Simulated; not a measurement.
Level of theory: DFT PBE, scalar-relativistic, plane waves, PAW. Settings: cutoff 420 eV, Γ-centred meshes spaced at most about 0.3 Å⁻¹, and about 0.25 Å⁻¹ or finer for metals (2π included), Gaussian smearing. No spin polarisation.

Temperature and zero-point effects are left out.

**Question.** Order these relaxed structures of Al3Si2N3 by energy, lowest first, with the energy over the lowest of them.
A.

```cif
data_structure
_symmetry_space_group_name_H-M 'Pmm2'
_symmetry_Int_Tables_number 25
_cell_length_a 3.1107
_cell_length_b 3.3685
_cell_length_c 9.6208
_cell_angle_alpha 90.000
_cell_angle_beta 90.000
_cell_angle_gamma 90.000
_cell_volume 100.81
loop_
_atom_site_label
_atom_site_type_symbol
_atom_site_symmetry_multiplicity
_atom_site_Wyckoff_symbol
_atom_site_fract_x
_atom_site_fract_y
_atom_site_fract_z
_atom_site_occupancy
Al1 Al 1 d 0.50000 0.50000 0.69375 1
Al2 Al 1 a 0.00000 0.00000 0.48196 1
Al3 Al 1 d 0.50000 0.50000 0.26064 1
Si1 Si 1 a 0.00000 0.00000 0.04747 1
Si2 Si 1 b 0.00000 0.50000 0.89297 1
N1 N 1 c 0.50000 0.00000 0.59401 1
N2 N 1 b 0.00000 0.50000 0.37407 1
N3 N 1 c 0.50000 0.00000 0.15512 1
```

B.

```cif
data_structure
_symmetry_space_group_name_H-M 'P3m1'
_symmetry_Int_Tables_number 156
_cell_length_a 3.2366
_cell_length_b 3.2366
_cell_length_c 11.1214
_cell_angle_alpha 90.000
_cell_angle_beta 90.000
_cell_angle_gamma 120.000
_cell_volume 100.89
loop_
_atom_site_label
_atom_site_type_symbol
_atom_site_symmetry_multiplicity
_atom_site_Wyckoff_symbol
_atom_site_fract_x
_atom_site_fract_y
_atom_site_fract_z
_atom_site_occupancy
Al1 Al 1 b 0.33333 0.66667 0.51325 1
Al2 Al 1 b 0.33333 0.66667 0.96102 1
Al3 Al 1 c 0.66667 0.33333 0.73712 1
Si1 Si 1 b 0.33333 0.66667 0.18566 1
Si2 Si 1 c 0.66667 0.33333 0.29771 1
N1 N 1 c 0.66667 0.33333 0.46323 1
N2 N 1 c 0.66667 0.33333 0.90807 1
N3 N 1 b 0.33333 0.66667 0.68394 1
```

**Answer.** B (0 meV/atom), A (59 meV/atom). Forms: B P3m1; A Pmm2. B holds Si–Si nets (shortest 2.25 Å); A holds Si–Si chains (shortest 2.25 Å). Both come from invented guesses.

Cells relaxed within their symmetry can be saddle points. Some candidate types were left out of the draw beforehand, so a known form may be missing.
